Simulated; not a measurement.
# LaGa2 (AlB2 type): zero-pressure volume and bulk modulus with PBE + D3(BJ)

The task here is to estimate one member of a computed series from the others.

Program: an electronic-structure code. Level of theory: DFT PBE + D3(BJ), scalar-relativistic, plane waves, PAW. These are calculated values, not measurements.

2 further runs of the same task are left out: 2 set aside as unsound or not needed.

### The structure to begin with

Symmetry: P6/mmm, No. 191, hexagonal system. The conventional cell has a = 4.303 Å, b = 4.303 Å, c = 4.437 Å, α = 90.00°, β = 90.00°, γ = 120.00°. La (site symmetry 6/mmm) is surrounded by 12 Ga at 3.33 Å. Ga (site symmetry -6m2) is surrounded by 3 Ga at 2.48 Å.

As a file:

```
CELL_PARAMETERS angstrom
4.30334 0.00000 0.00000
-2.15167 3.72680 0.00000
0.00000 0.00000 4.43716
ATOMIC_POSITIONS crystal
La 0.00000 0.00000 0.00000
Ga 0.33333 0.66667 0.50000
Ga 0.66667 0.33333 0.50000
```

An earlier run on this cell at PBE gave 1.28 GPa at 23.721 Å³/atom (8×8×6 mesh), no gap.

Set-up of the first run:

File input.yaml:

```yaml
crystal:
  lattice:
    - [4.3033393601, 0.0, 0.0]
    - [-2.1516696801, 3.726801207, 0.0]
    - [0.0, 0.0, 4.4371601256]
  atoms:
    - { symbol: La, position: [0.0, 0.0, 0.0] }
    - { symbol: Ga, position: [0.3333333333, 0.6666666667, 0.5] }
    - { symbol: Ga, position: [0.6666666667, 0.3333333333, 0.5] }
basis:
  ecutwfc: 420
  ecutrho_ratio: 4
kpoints:
  mp_grid: { grid: [8, 8, 6] }
hamiltonian:
  xc: pbe
  dispersion: d3bj
scf:
  occupations: { method: gaussian, width: 0.05 }
output:
  forces: true
  stress: true
  eigenvalues: true
relax:
  f_tol: 0.02
  max_steps: 40
  cell: { stress_tol: 0.2, fix: [volume] }
```

Command:

```
> dft run input.yaml --threads 4 --pin off --max-ram 6144MiB --backend cpu --events-out ev --progress --plain --runs-dir out
```

Steps of the session up to this table: At the given cell; Stepping to 23.532 Å³/atom; Stepping to 23.296 Å³/atom; Volume × 0.98 of the new zero; Volume × 1.02 of the new zero; Volume × 0.96 of the new zero; Volume × 1.04 of the new zero.

One table of the session follows, with a row left open; its other results are not shown here.

It belongs to the step «Energy and pressure against volume». 

| volume (Å³/atom) | energy (meV/atom) | pressure (GPa) |
| --- | --- | --- |
| 22.364 | 8.95 | 3.14 |
| 22.830 | 2.22 | 1.52 |
| 23.296 | 0.00 | 0.02 |
| 23.762 | ? | ? |
| 24.227 | 7.56 | -2.53 |

**Question.** Estimate the row for volume (Å³/atom) = 23.762.

Worked estimate for «energy (meV/atom)». A straight line through the neighbours (23.296, 0.00) and (24.227, 7.56) gives 0.00 + (7.56 − 0.00) × (23.762 − 23.296) / (24.227 − 23.296) = 3.78; a parabola fitted to 3 rows on both sides gives 1.79.

The run gave: energy (meV/atom): 1.94; pressure (GPa): -1.33. In «energy (meV/atom)» the line misses by +1.84 and the parabola by -0.15.

Run times: 8 of the runs behind this (inputs of 3 atoms) took 2.6 to 4.1 s of wall time each (median 3.7 s), on 4 threads of Arm Neoverse V1. For example: PBE fixed-volume relaxation, 4.1 s. The hosts were shared, so the times are rough. The program was a development build.
